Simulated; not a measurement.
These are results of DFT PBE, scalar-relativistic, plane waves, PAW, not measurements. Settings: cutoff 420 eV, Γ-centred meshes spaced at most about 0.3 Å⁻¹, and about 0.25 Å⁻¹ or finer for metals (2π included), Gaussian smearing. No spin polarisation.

Each guess is relaxed in cell and atoms at zero pressure, on a coarse mesh first where it starts far from rest and then on a converged one. The steps can't lower the symmetry of the start, but it can rise. Energies are static (0 K, no zero-point motion).

Two unrelaxed guesses for SiF:

Guess 1.

```
Si F
1.0
     4.54589    0.00000    0.00000
     0.00000    4.54589    0.00000
     0.00000    0.00000    4.54589
Si F
3 3
Cartesian
  2.2729 0.0000 0.0000
  0.0000 2.2729 0.0000
  0.0000 0.0000 2.2729
  0.0000 2.2729 2.2729
  2.2729 0.0000 2.2729
  2.2729 2.2729 0.0000
```

Guess 2.

```
Si F
1.0
     0.00000    2.34921    2.34921
     2.34921    0.00000    2.34921
     2.34921    2.34921    0.00000
Si F
1 1
Direct
  0.00000 0.00000 0.00000
  0.50000 0.50000 0.50000
```

Question: Which guess leads to the lower structure, and by how much?

Answer: Guess 1 ends lower, by 0.42 eV/atom. Guess 1: Pm-3m at 15.7 Å³/atom → Pm-3m at 15.3 Å³/atom; Guess 2: Fm-3m at 13.0 Å³/atom → Fm-3m (rock salt type) at 16.0 Å³/atom. Counting F atoms around Si (those within 1.25 times the shortest such distance or 1.15 times the sum of covalent radii; the shortest distance is added where it is long for a bond), the end of guess 1 has Si 4 from 2.3 Å and the end of guess 2 has Si 6 from 2.5 Å. End of guess 1. Conventional cell: a = 4.515 Å. Si has 4 F at 2.26 Å; around F lie 4 Si at 2.26 Å. End of guess 2. Conventional cell: a = 5.035 Å. Si has 6 F at 2.52 Å (long contacts); F is surrounded by 6 Si at 2.52 Å (long contacts).

Ends held by symmetry can be saddle points. Neither end is the lowest form computed: that has space group Pmma (No. 51) and lies 0.56 eV/atom below the better end. In Fm-3m, Pm-3m an odd number of electrons in the primitive cell allows no gap without spin; a larger cell or a magnetic state could open one. Some structure types and database cells were kept out of the candidates from the start, so a known form may be missing.
